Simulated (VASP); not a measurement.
The system is GaO2.

```
CELL_PARAMETERS angstrom
3.61795 0.00000 0.00000
0.00000 4.74477 0.00000
-2.99221 0.00000 4.77611
ATOMIC_POSITIONS crystal
Ga 0.00000 0.50000 0.50000
Ga 0.00000 0.00000 0.00000
O 0.25011 0.19941 0.79741
O 0.74989 0.69941 0.70259
O 0.25011 0.30059 0.29741
O 0.74989 0.80059 0.20259
```

The cell was built by a generator and needn't be a form met in nature.

- Program: VASP 6.6.1
- Task: relaxation of cell and atoms
- Functional: PBE
- Potentials or basis: VASP PAW PBE potentials, release 64 (Ga_d, O)
- Cutoff: 600 eV
- k mesh: 7 × 5 × 5
- Occupations: gaussian, width 0.05 eV
- Spin: no spin polarisation

At the start: pressure -18.8 GPa; volume 13.66 Å³/atom.

Task: How do energy, volume and symmetry change on relaxing?

Result: Over 59 steps the energy falls by 337.0 meV/atom and the volume is 10.48 Å³/atom (-23.3 %); space group P2_1/c (No. 14, to 0.05 Å).

Step by step:
```tsv
step	energy change (eV)	largest force (eV/Å)	pressure (GPa)	volume (Å³)
1	0.0000	0.1882	-18.78	81.99
3	-1.0818	0.9659	0.72	67.63
5	-1.6878	0.5552	9.61	61.49
7	-1.8217	0.2538	1.04	64.35
9	-1.8575	0.0934	-0.98	64.97
11	-1.8595	0.0472	0.14	64.54
13	-1.8601	0.0149	-0.06	64.64
15	-1.8603	0.0081	0.10	64.59
17	-1.8604	0.0053	0.09	64.55
19	-1.8607	0.0221	-0.06	64.62
21	-1.8611	0.0572	-0.49	64.76
23	-1.8612	0.0595	-0.51	64.76
25	-1.8618	0.0696	-0.59	64.77
27	-1.8639	0.1059	-1.03	64.80
29	-1.8678	0.1399	-1.60	64.78
31	-1.8683	0.1531	-1.74	64.74
33	-1.8688	0.1474	-1.53	64.74
35	-1.8724	0.1348	-1.31	64.59
37	-1.8836	0.1025	-0.03	63.97
39	-1.8938	0.1610	1.82	63.08
41	-1.9183	0.3240	1.74	62.55
43	-1.9499	0.2512	-1.47	63.44
45	-1.9654	0.2171	-0.92	63.13
47	-1.9780	0.1783	0.35	62.67
49	-2.0029	0.1575	-0.48	63.29
51	-2.0137	0.1210	1.13	62.73
53	-2.0183	0.0779	-0.50	63.24
55	-2.0217	0.0326	0.13	62.93
57	-2.0221	0.0076	-0.27	62.99
59	-2.0222	0.0087	0.04	62.88
```

Final structure:
```
Ga O
1.0
     3.03022    0.00000    0.09302
     0.00000    4.97379    0.00000
    -2.36036    0.00000    4.09960
Ga O
2 4
Direct
  0.00000 0.50000 0.50000
  0.00000 0.00000 0.00000
  0.34674 0.21675 0.82040
  0.65326 0.71675 0.67960
  0.34674 0.28325 0.32040
  0.65326 0.78325 0.17960
```

Caveat: the volume moved by over 15 % at a fixed basis, so the end points are rough.

The PBE cell relaxation behind this (6 atoms in its input) needed 47 min (wall time) on one MPI rank of Intel Xeon 6975P-C (Granite Rapids). The command was `mpirun -np 1 vasp_std > vasp.out`. The host was shared, so the time is rough.
